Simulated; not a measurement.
Theory: DFT PBE, scalar-relativistic, plane waves, PAW. Settings: cutoff 420 eV, Γ-centred meshes spaced at most about 0.3 Å⁻¹, and about 0.25 Å⁻¹ or finer for metals (2π included), Gaussian smearing. No spin polarisation.

Each guess is relaxed in cell and atoms at zero pressure, on a coarse mesh first where it starts far from rest and then on a converged one. The steps can't lower the symmetry of the start, but it can rise. Energies are static (0 K, no zero-point motion).

Two unrelaxed guesses for Ca₂Ge₃N:

A.

```
Ca Ge N
1.0
     4.13759    0.00000    0.00000
    -2.06880    3.58326    0.00000
     0.00000    0.00000    8.21996
Ca Ge N
2 3 1
Direct
  0.00000 0.00000 0.24507
  0.00000 0.00000 0.75493
  0.33333 0.66667 0.50000
  0.66667 0.33333 0.00000
  0.66667 0.33333 0.50000
  0.33333 0.66667 0.00000
```

B.

```
Ca Ge N
1.0
     4.59503    0.00000    0.00000
    -2.29752    3.97941    0.00000
     0.00000    0.00000    7.25646
Ca Ge N
2 3 1
Direct
  0.66667 0.33333 0.75259
  0.33333 0.66667 0.24741
  0.66667 0.33333 0.35094
  0.33333 0.66667 0.64906
  0.00000 0.00000 0.50000
  0.00000 0.00000 0.00000
```

Problem. Do they relax into the same structure? If not, which is lower?

Solution. No. B ends lower, by 292 meV/atom. A: P-6m2 at 20.3 Å³/atom → P-6m2 at 20.5 Å³/atom; B: P-3m1 at 22.1 Å³/atom → P-3m1 at 20.5 Å³/atom. Counting Ge or N atoms around Ca (for each partner element, those within 1.25 times its shortest distance or 1.15 times the sum of covalent radii, where it is the nearest in units of that sum or under 1.3; a plus sign parts groups by distance over the sum of covalent radii), the end of A has Ca 12 and the end of B has Ca 3+3. The end of A holds Ge–Ge nets (shortest 2.40 Å); in the end of B the shortest Ge–Ge distance is 2.69 Å, near bonding range too. End of A. Conventional cell: a = 4.153 Å, c = 8.249 Å. Ca is surrounded by 3 Ge at 3.06 Å, 3 N at 3.06 Å and 6 Ge at 3.27 Å; around Ge on its first site lie 3 Ge at 2.40 Å and 6 Ca at 3.27 Å; N has 3 Ge at 2.40 Å and 6 Ca at 3.06 Å; 2 more sites not described. End of B. Conventional cell: a = 3.539 Å, c = 11.354 Å. Around Ca lie 3 N at 2.40 Å, 3 Ca at 3.24 Å and 3 Ge at 3.36 Å; around Ge on a site of symmetry 3m lie 3 Ge at 2.69 Å; N is surrounded by 6 Ca at 2.40 Å; 1 more site not described.

Ends held by symmetry can be saddle points. A magnetic state wasn't ruled out in cells without spin, among them P-3m1, P-6m2.
